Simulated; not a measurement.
Method: DFT PBE, scalar-relativistic, plane waves, PAW. Each cell gets a short relaxation within its symmetry: 420 eV, a coarse mesh through Γ, smearing of 0.15 eV, at most 16 steps to 0.08 eV/Å and 0.8 GPa. No spin polarisation. Energies are free energies per atom, good to about 0.1 eV/atom between metallic cells, end volumes are rough, and groups of ends are read at 0.1 Å.

The elements of BeCd3S4 can share one set of fixed sites in Pm-3m (No. 221) in more than one way. Two unrelaxed cells with guessed sizes:

First order: Be on 1b; Cd on 3c; S on 3d and 1a.

Space group Pm-3m (No. 221). a = 5.734 Å, b = 5.734 Å, c = 5.734 Å, α = 90.00°, β = 90.00°, γ = 90.00°
```
atom  site  symmetry       x       y       z
  Be    1b      m-3m  0.5000  0.5000  0.5000
  Cd    3c    4/mm.m  0.0000  0.5000  0.5000
   S    3d    4/mm.m  0.5000  0.0000  0.0000
   S    1a      m-3m  0.0000  0.0000  0.0000
```

Second order: Be on 1a; Cd on 3c; S on 3d and 1b.

Space group Pm-3m (No. 221). a = 5.704 Å, b = 5.704 Å, c = 5.704 Å, α = 90.00°, β = 90.00°, γ = 90.00°
| atom | site | symmetry | x | y | z |
| --- | --- | --- | --- | --- | --- |
| Be | 1a | m-3m | 0.0000 | 0.0000 | 0.0000 |
| Cd | 3c | 4/mm.m | 0.0000 | 0.5000 | 0.5000 |
| S | 3d | 4/mm.m | 0.5000 | 0.0000 | 0.0000 |
| S | 1b | m-3m | 0.5000 | 0.5000 | 0.5000 |

Question: Which order of the elements ends lower, and by how much?

Answer: The second ends lower, by about 0.44 eV/atom. Both keep their space group. The first ends at 19.4 Å³/atom with a = 5.377 Å. Around Be lie 6 Cd at 2.69 Å; Cd has 2 Be at 2.69 Å and 4 S at 2.69 Å; around S on a site of symmetry 4/mmm lie 2 S at 2.69 Å and 4 Cd at 2.69 Å; around S on a site of symmetry m-3m lie 6 S at 2.69 Å. The second ends at 19.4 Å³/atom with a = 5.374 Å. Around Be lie 6 S at 2.69 Å; Cd has 6 S at 2.69 Å; around S on a site of symmetry 4/mmm lie 2 Be at 2.69 Å and 4 Cd at 2.69 Å; S on a site of symmetry m-3m has 6 Cd at 2.69 Å. The lowest end of the whole screen lies 0.42 eV/atom under the better of the two.

Both are trial structures, held by their symmetry.

Of two of the runs behind this (PBE cell relaxation; inputs of 8 atoms), the shorter took 13 s of wall time and the longer 14 s, on one thread of Intel Xeon Platinum 8259CL (Skylake/Cascade Lake). Launch command: `dft run input.yaml --threads 1 --pin off --max-ram 2560MiB --backend cpu --events-out ev --progress --plain --runs-dir out`. The hosts were shared, so the times are rough. The program was a development build.
